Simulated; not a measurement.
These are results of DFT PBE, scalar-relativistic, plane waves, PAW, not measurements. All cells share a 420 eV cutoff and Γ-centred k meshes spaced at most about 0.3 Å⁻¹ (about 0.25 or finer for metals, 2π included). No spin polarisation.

These are static total energies at zero pressure.

Compare these two cells of NbTe2Mo3, each relaxed at this level.

A.

```cif
data_structure
_symmetry_space_group_name_H-M 'P4mm'
_symmetry_Int_Tables_number 99
_cell_length_a 4.1995
_cell_length_b 4.1995
_cell_length_c 6.8069
_cell_angle_alpha 90.000
_cell_angle_beta 90.000
_cell_angle_gamma 90.000
_cell_volume 120.04
loop_
_atom_site_label
_atom_site_type_symbol
_atom_site_symmetry_multiplicity
_atom_site_Wyckoff_symbol
_atom_site_fract_x
_atom_site_fract_y
_atom_site_fract_z
_atom_site_occupancy
Nb1 Nb 1 a 0.00000 0.00000 0.75245 1
Te1 Te 1 b 0.50000 0.50000 0.68289 1
Te2 Te 1 a 0.00000 0.00000 0.31277 1
Mo1 Mo 2 c 0.50000 0.00000 0.00506 1
Mo2 Mo 1 b 0.50000 0.50000 0.24177 1
```

B.

```cif
data_structure
_symmetry_space_group_name_H-M 'P4mm'
_symmetry_Int_Tables_number 99
_cell_length_a 3.3119
_cell_length_b 3.3119
_cell_length_c 11.4474
_cell_angle_alpha 90.000
_cell_angle_beta 90.000
_cell_angle_gamma 90.000
_cell_volume 125.56
loop_
_atom_site_label
_atom_site_type_symbol
_atom_site_symmetry_multiplicity
_atom_site_Wyckoff_symbol
_atom_site_fract_x
_atom_site_fract_y
_atom_site_fract_z
_atom_site_occupancy
Nb1 Nb 1 a 0.00000 0.00000 0.43226 1
Te1 Te 1 b 0.50000 0.50000 0.84010 1
Te2 Te 1 a 0.00000 0.00000 0.15988 1
Mo1 Mo 1 b 0.50000 0.50000 0.57099 1
Mo2 Mo 1 b 0.50000 0.50000 0.29903 1
Mo3 Mo 1 a 0.00000 0.00000 0.69774 1
```

Task: Which is lower in energy, and by how much?

Result: B is lower, by 274 meV/atom. A has space group P4mm (No. 99), 20.0 Å³/atom and no gap on its mesh; B has space group P4mm (No. 99), 20.9 Å³/atom and no gap. Counting Te atoms around Mo and Nb (those within 1.25 times the shortest such distance or 1.15 times the sum of covalent radii, 1.27 where that leaves under three; a slash parts the counts of unlike sites), A has Nb 5, Mo 4/5 and B has Nb 1, Mo 1/4. In A, Nb is surrounded by 4 Mo at 2.71 Å and 5 Te at 2.99–3.01 Å; Te on its first site is surrounded by 5 Mo at 3.00–3.04 Å and 4 Nb at 3.01 Å; Mo on a site of symmetry 2mm has 2 Mo at 2.65 Å, 2 Nb at 2.71 Å, 4 Te at 2.97–3.04 Å and 4 Mo at 2.97 Å; 2 more sites not described. In B, Nb has 8 Mo at 2.79–2.83 Å, 1 Mo at 3.04 Å, 1 Te at 3.12 Å and 4 Nb at 3.31 Å; Te on its first site has 4 Mo at 2.85 Å, 1 Mo at 3.08 Å and 4 Te at 3.31 Å; Mo on its first site is surrounded by 4 Mo at 2.75 Å, 4 Nb at 2.83 Å, 1 Te at 3.08 Å, 1 Mo at 3.11 Å and 4 Mo at 3.31 Å; 3 more sites not described. Both come from invented guesses.

Spin–orbit coupling, which can matter for Te, is left out. Cells relaxed within their symmetry can be saddle points.
